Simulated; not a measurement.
# LaSi2: pressure and energy above given cell against volume ratio

All results are calculated. Plane-wave density functional theory, PAW datasets, Gaussian smearing 0.05 eV: equation of state, the given zero-pressure cell scaled in volume with shape and atoms relaxed.

The cell before it is scaled or strained (space group I4_1/amd, No. 141):
```
cell vectors (Å)
  -2.1863     2.1863     6.7901
   2.1863    -2.1863     6.7901
   2.1863     2.1863    -6.7901
atoms (fractions of the cell vectors)
La  0.00000  0.00000  0.00000
La  0.75000  0.25000  0.50000
Si  0.41420  0.41420  0.00000
Si  0.16420  0.66420  0.50000
Si  0.33580  0.83580  0.50000
Si  0.58580  0.58580  0.00000
```

Settings of every row: functional r2SCAN; exact exchange fraction 0; fraction rule fixed; exchange screening 0 Å⁻¹; dispersion D4; spin treatment none; moment partition spheres; spin axis none; wave cutoff 500 eV; k mesh 8x8x8.

Atom hubbard u: 0 on all atoms.

Limits: no spin-orbit coupling, which matters for these elements.

| row | volume ratio | V (Å³/atom) | pressure (GPa) | energy above given cell (meV per atom) |
| --- | --- | --- | --- | --- |
| 1 | 0.96 | 20.772 | 3.73 | 9.76 |
| 2 | 0.98 | 21.204 | 1.76 | 2.35 |
| 3 | 1 | 21.637 | -0.03 | 0 |
| 4 | 1.02 | 22.07 | ? | ? |
| 5 | 1.04 | 22.503 | -3.1 | 8.73 |

Question: what pressure and energy above given cell should row 4 give?

Worked fit of pressure. Take u = (V_r/V)^(2/3) − 1 with V_r = 21.421 Å³ an atom, which is twice the finite (Eulerian) strain; such expansions in the strain, on which the Birch-Murnaghan equation of state is built, carry the rest volume and the bulk modulus. The shown rows have u = 0.02072, 0.00681, -0.00667, -0.03232. Least squares give pressure = 0.841 + 132.62 × u + 330.7 × u² GPa; a straight line predicts inner rows, each left out in turn, worse (root mean square 0.15 against 0.002 GPa). All shown rows lie on it to the printed digit. The pressure vanishes at u = -0.0064, or V = 21.63 Å³ an atom, and there the bulk modulus with shape and atoms relaxed is B = −V dP/dV = (2/3)(1 + u) dP/du = 85 GPa. The withheld row has u = -0.0197, so the fit gives 0.841 + 132.62 × (-0.0197) + 330.7 × (-0.0197)² = -1.64 GPa.

The calculation gave -1.64 GPa. The fit meets it to the printed digit.

Worked fit of energy above given cell. Take u = (V_r/V)^(2/3) − 1 with V_r = 21.421 Å³ an atom, which is twice the finite (Eulerian) strain; such expansions in the strain, on which the Birch-Murnaghan equation of state is built, carry the rest volume and the bulk modulus. The shown rows have u = 0.02072, 0.00681, -0.00667, -0.03232. Least squares give energy above given cell = 0.566 + 171.78 × u + 13129.9 × u² meV per atom; a straight line predicts inner rows, each left out in turn, worse (root mean square 5.8 against 0.011 meV per atom). The rows lie off it by 0.00, 0.01, 0.00, 0.00. Its lowest point lies at u = -0.0065, or V = 21.63 Å³ an atom, and the curvature there gives the bulk modulus with shape and atoms relaxed, B = (4/9)(1 + u)² E″(u)/V = 85.3 GPa. The withheld row has u = -0.0197, so the fit gives 0.566 + 171.78 × (-0.0197) + 13129.9 × (-0.0197)² = 2.28 meV per atom.

The calculation gave 2.27 meV per atom. The fit lies 0.01 meV per atom (0.1 % of the column's range) above it, one unit of the last digit.

Time and hardware: 5 of the runs behind this (inputs of 6 atoms) needed 12 to 15 s of wall time each (median 14 s), on 8 threads of Arm Neoverse V2. Launch command: `dft run input.yaml --threads 8 --pin off --max-ram 12288MiB --backend cpu --events-out ev --progress --plain --runs-dir out`. The hosts were shared, and the program was a development build.
